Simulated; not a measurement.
A field-response calculation (clamped ions) on AlB2Sb3, ordered on the zincblende lattice (Imm2) with 6 atoms a cell (a PAW code, r2SCAN). The cell was relaxed beforehand with r2SCAN.

```yaml
crystal:
  lattice:
    - [-1.9471038563, 5.9045060167, 2.8124632736]
    - [1.9471038563, -5.9045060167, 2.8124632736]
    - [1.9471038563, 5.9045060167, -2.8124632736]
  atoms:
    - { symbol: B, position: [0.6734253063, 1.0019147454, 0.6715105608] }
    - { symbol: Sb, position: [0.4570645072, 0.273491179, 0.1835733282] }
    - { symbol: B, position: [0.3304041846, 0.0019147454, 0.3284894392] }
    - { symbol: Sb, position: [0.0899178508, 0.273491179, 0.8164266718] }
    - { symbol: Al, position: [0.0016182706, 0.0016182706, 0.0] }
    - { symbol: Sb, position: [0.6975698805, 0.1975698805, 0.5] }
kpoints:
  mp_grid: { grid: [6, 6, 6] }
hamiltonian:
  xc: r2scan
scf:
  occupations: { method: fixed }
dielectric: {}
```

Run as `dft run input.yaml --threads 4 --pin off --max-ram 6451MiB --backend cpu --events-out ev --progress --plain --runs-dir out`. It ended after 4.6 min on 4 threads of Intel(R) Xeon(R) Processor @ 2.50GHz (Skylake/Cascade Lake), with other jobs on the host; peak host memory 4 GiB.

The job was stopped at its time limit. The log, abridged, up to there:
```
Functional definition: r2SCAN
Crystal: 6 atoms, lattice volume = 129.336 Å³
Basis set: ecut = 500 eV, 3281 PW (Γ)
Bands: 33, of which v1, the nominal top of the filled ones, is band 27 counted from 1 (26 counted from 0)
Symmetry: 4 space group operations
k-points: 112 of 216 (irreducible under 1 space group operation, time reversal used)
preconditioner: auto → Resta (q_TF=auto, 2.359 Å⁻¹)  ε∞=4.4  [ℏωp=16.0 eV]
SCF iter   1: HF=-20349.344589 eV  Δρ=5.86e-3  dr2=4.28e-2
SCF iter   2: HF=-20349.398843 eV  Δρ=2.57e-3  dr2=8.22e-3
SCF iter   3: HF=-20349.398331 eV  Δρ=9.63e-4  dr2=9.91e-4
SCF iter   4: HF=-20349.398430 eV  Δρ=1.87e-4  dr2=6.18e-5
SCF iter   5: HF=-20349.398458 eV  Δρ=5.24e-5  dr2=6.19e-6
SCF iter   6: HF=-20349.398460 eV  Δρ=1.38e-5  dr2=2.53e-7
SCF iter   7: HF=-20349.398471 eV  Δρ=2.71e-6  dr2=1.08e-8
SCF iter   8: HF=-20349.398471 eV  Δρ=5.69e-7  dr2=4.39e-10
SCF iter   9: HF=-20349.398471 eV  Δρ=1.50e-7  dr2=3.16e-11
SCF 1 converged in 9 iterations: F = -20349.398471 eV  dr2 = 3.16e-11
NSCF: frozen V_eff on 5 k-points
DFPT response loops at Γ: preconditioner auto → Resta (q_TF=auto, 2.359 Å⁻¹)  ε∞=11.9 (no band partly filled) […]
```

Task: How far had it got?

Result: The ground state had converged, and the run stood in the linear-response loops, which solve one problem for each independent perturbation on the whole mesh.

Computed, not measured; no magnetism was allowed, and whether the structure is a known phase isn't checked.
